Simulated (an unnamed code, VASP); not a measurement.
This is a calculation of TiTe for VASP 6.6.1.

File INCAR:

```
ALGO = Normal ; EDIFF = 1E-7
ENCUT = 520 ; GGA = PE
ISIF = 2 ; ISMEAR = -1
LASPH = True ; LCHARG = False
LREAL = False ; LWAVE = False
NBANDS = 16 ; NELM = 80
PREC = Accurate ; SIGMA = 0.05
```

KPOINTS

```
k-points
0
Gamma
  7 7 7
```

POSCAR

```
TiTe
1.0
    0.0000000000      3.3325240954      3.3325240954
    3.3325240954      0.0000000000      3.3325240954
    3.3325240954      3.3325240954      0.0000000000
Ti Te
1 1
Direct
    0.0000000000      0.0000000000      0.0000000000
    0.2500000000      0.2500000000      0.2500000000
```

Potentials or basis: VASP PAW PBE potentials, release 64 (Ti_sv, Te).

The run is started by

```sh
$ cat potpaw_PBE.64/Ti_sv/POTCAR potpaw_PBE.64/Te/POTCAR > POTCAR
$ mpirun -np 1 vasp_std > vasp.out
```

Set up the same calculation for the unnamed code. Potentials there: unnamed-code PAW.

As run (the cutoff follows the program's own potentials):

input.yaml

```yaml
crystal:
  lattice:
    - [0.0, 3.3325240954, 3.3325240954]
    - [3.3325240954, 0.0, 3.3325240954]
    - [3.3325240954, 3.3325240954, 0.0]
  atoms:
    - { symbol: Ti, position: [0.0, 0.0, 0.0] }
    - { symbol: Te, position: [0.25, 0.25, 0.25] }
hamiltonian:
  xc: pbe
  pseudopotentials: { kind: paw }
kpoints:
  mp_grid: { grid: [7, 7, 7] }
scf:
  occupations: { method: fermi_dirac, width: 0.05 }
output:
  forces: true
  stress: true
  eigenvalues: true
```

Potentials or basis: unnamed-code PAW.

Command:

```console
$ dft run input.yaml --threads 1 --pin off --max-ram 3584MiB --backend cpu --events-out ev --progress --plain --runs-dir out
```

Both were run:

|  | VASP | unnamed code | unnamed code less VASP |
| --- | --- | --- | --- |
| gap on the k mesh at the Fermi level (eV) | none | none | - |
| pressure (GPa) | -6.6 | -6.6 | -0.02 |

A gap of «none» marks a metal or a gap that the smearing closes. The functional is the same, so the differences come from potentials, cutoffs and numerics. The two sets of potentials don't hold the same shells in valence.

Spin-orbit coupling is left out, which matters for the levels of Te.

How long it took:

- unnamed code: 1.9 s of wall time on 1 thread of an Intel Xeon at 2.3 GHz, started by `dft run input.yaml --threads 1 --pin off --max-ram 3584MiB --backend cpu --events-out ev --progress --plain --runs-dir out`.

Each run was timed once on a host shared with other jobs, which can slow it. A run may also have computed things that aren't shown. The unnamed code was a development build. These times show the scale of the cost.
